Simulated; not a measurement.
# Dy2H: a bulk modulus from differences

The structure comes from a generated guess, relaxed at this level; another structure or a mixture of phases may lie lower.

Theory: DFT PBE, scalar-relativistic, plane waves, PAW, and for the lanthanide a 4f-in-core norm-conserving potential. Settings of the last relaxation (3-atom cell): 630 eV, 10×10×8 k points, Gaussian smearing of 0.10 eV, no spin polarisation.

```cif
data_structure
_symmetry_space_group_name_H-M 'P 1'
_symmetry_Int_Tables_number 1
_cell_length_a 3.6159
_cell_length_b 3.6159
_cell_length_c 5.2173
_cell_angle_alpha 90.000
_cell_angle_beta 90.000
_cell_angle_gamma 90.000
_cell_volume 68.22
loop_
_atom_site_label
_atom_site_type_symbol
_atom_site_fract_x
_atom_site_fract_y
_atom_site_fract_z
_atom_site_occupancy
Dy1 Dy 0.00000 0.50000 0.76496 1
Dy2 Dy 0.50000 0.00000 0.23504 1
H1 H 0.00000 0.00000 0.00000 1
```

The cell was set to several volumes, with shape and atoms relaxed at each where symmetry leaves them free. Pressure is positive in compression, and energies count from the lowest row. No row has a gap on its mesh.

```
row  V (Å³/atom)  P (GPa)  ΔE (meV/atom)
  1       20.010     7.45           57.8
  2       20.692     5.20           30.8
  3       21.374        ?              ?
  4       22.056     1.49            3.0
  5       22.739    -0.01            0.0
  6       23.421    -1.32            2.9
  7       24.103    -2.46           11.0
  8       25.012    -3.72           28.7
```

Question: Find B = −V·ΔP/ΔV from rows 4 and 6 and from rows 1 and 2, and from the two its slope B′ and its value B0 at zero pressure.

Answer: Rows 4 and 6 give −(22.056 + 23.421)/2 × (-1.32 − (1.49))/(23.421 − 22.056) = 46.8 GPa at a mean pressure of 0.08 GPa. Rows 1 and 2 give −(20.010 + 20.692)/2 × (5.20 − (7.45))/(20.692 − 20.010) = 67.1 GPa at a mean pressure of 6.33 GPa. So B′ = (67.1 − 46.8)/(6.33 − (0.08)) = 3.25 and B0 = 46.8 − 3.25 × (0.08) = 46.5 GPa. A third-order Birch–Murnaghan fit to all the energies gives B0 = 46.6 GPa and B′ = 3.7.

Question: Estimate the pressure and energy of row 3.

Answer: From row 5, V0 = 22.739 × (1 + (-0.01)/46.5) = 22.734 Å³/atom. Murnaghan's form P = (B0/B′)·[(V0/V)^B′ − 1] gives (46.5/3.25) × [(22.734/21.374)^3.25 − 1] = 3.18 GPa; the computed pressure is 3.22 GPa, so the estimate is off by -0.04 GPa. The work of compression from row 4, with the mean of the two pressures, gives ΔE = 3.0 + (3.18 + 1.49)/2 × (22.056 − 21.374)/160.2 × 1000 = 12.9 meV/atom (1 eV/Å³ = 160.2 GPa); the computed value is 13.0 meV/atom.

All volumes keep the k mesh of the relaxed cell. A later test with randomly moved atoms came back to the same energy, though modes that don't fit the test's cell weren't probed.

The lanthanide is trivalent by construction, without f bands, f moments or other valences.

Wall times with 3 atoms in the input, where recorded: PBE cell relaxation (2 runs), 28 s to 2.9 min each; PBE fixed-volume relaxation (7 runs), 2.1 to 3.9 min each. They ran on one thread of Intel Xeon Platinum 8259CL (Skylake/Cascade Lake). Launch command: `dft run input.yaml --threads 1 --pin off --max-ram 2816MiB --backend cpu --events-out ev --progress --plain --runs-dir out`. This isn't a like-for-like benchmark. The hosts were shared with other jobs. The program was a development build.
